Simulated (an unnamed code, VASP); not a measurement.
Sb: VASP beside the unnamed code

Contents of INCAR:

```
PREC     = Accurate       # precision mode
ENCUT    = 520            # plane-wave cutoff, eV
EDIFF    = 1E-6           # SCF threshold, eV
ISMEAR   = 0              # smearing method
SIGMA    = 0.1            # smearing width, eV
LREAL    = False          # projectors in reciprocal space
LASPH    = True           # aspherical terms in the spheres
NELM     = 80             # most SCF steps
ALGO     = Normal         # electronic algorithm
ISIF     = 2              # what is computed and relaxed
LWAVE    = False          # write WAVECAR
LCHARG   = False          # write CHGCAR
LDIPOL   = True         
IDIPOL   = 3            
DIPOL    = 0.5 0.5 0.500
GGA      = PE             # functional
IVDW     = 12             # dispersion correction
NBANDS   = 12             # bands
```

File KPOINTS:

```
Automatic mesh
0
Gamma
  6 6 1
```

POSCAR

```
Sb
1.0
    3.1585604600      0.0000000000      0.0000000000
    0.0000000000      3.1585604600      0.0000000000
    0.0000000000      0.0000000000     18.0000000000
Sb
2
Direct
    0.0000000000      0.0000000000      0.3950000000
    0.0000000000      0.0000000000      0.6050000000
```

Input for the unnamed code:

```yaml
crystal:
  lattice:
    - [3.15856046, 0.0, 0.0]
    - [0.0, 3.15856046, 0.0]
    - [0.0, 0.0, 18.0]
  atoms:
    - { symbol: Sb, position: [0.0, 0.0, 0.395] }
    - { symbol: Sb, position: [0.0, 0.0, 0.605] }
  periodic: [true, true, false]
basis:
  ecutwfc: 420
kpoints:
  mp_grid: { grid: [6, 6, 1] }
hamiltonian:
  xc: pbe
  dispersion: d3bj
scf:
  occupations: { method: gaussian, width: 0.1 }
  lower_state_search: "off"
output:
  forces: true
  stress: true
  eigenvalues: true
```

Alike in both runs: task single point; functional PBE; dispersion D3(BJ); k mesh 6 × 6 × 1; occupations gaussian, width 0.1 eV; no spin polarisation.

|  | VASP | unnamed code |
| --- | --- | --- |
| version | VASP 6.6.1 | unnamed code |
| potentials or method | VASP PAW PBE potentials, release 64 (Sb) | scalar-relativistic, plane waves, PAW |
| plane-wave cutoff (eV) | 520 | 420 |
| valence electrons in the cell | 10 | 30 |

```tsv
	VASP	unnamed code	unnamed code less VASP
gap on the k mesh at the Fermi level (eV)	none	none	-
rms of the force components (eV/Å)	0.437	0.436	-0.0007
```

Atom by atom the forces differ by 0.001 eV/Å (rms over components). A gap of «none» marks a metal or a gap that the smearing closes. With one functional, cell and mesh, what is left measures potentials, basis and numerics. The two sets of potentials don't hold the same shells in valence. The unnamed code warned: «slab_cell_height_set».

The runs have no spin-orbit coupling, so splittings on Sb are missing.

Cost of the runs:

- unnamed code: 4 s of wall time on 1 thread of an Arm Neoverse V2, started by `dft run input.yaml --threads 1 --pin off --max-ram 2048MiB --backend cpu --events-out ev --progress --plain --runs-dir out`.

Each time is that of a single run on a host shared with other jobs, which can slow it. A time includes anything else that the run computed. The unnamed code was a development build. These times show the scale of the cost.
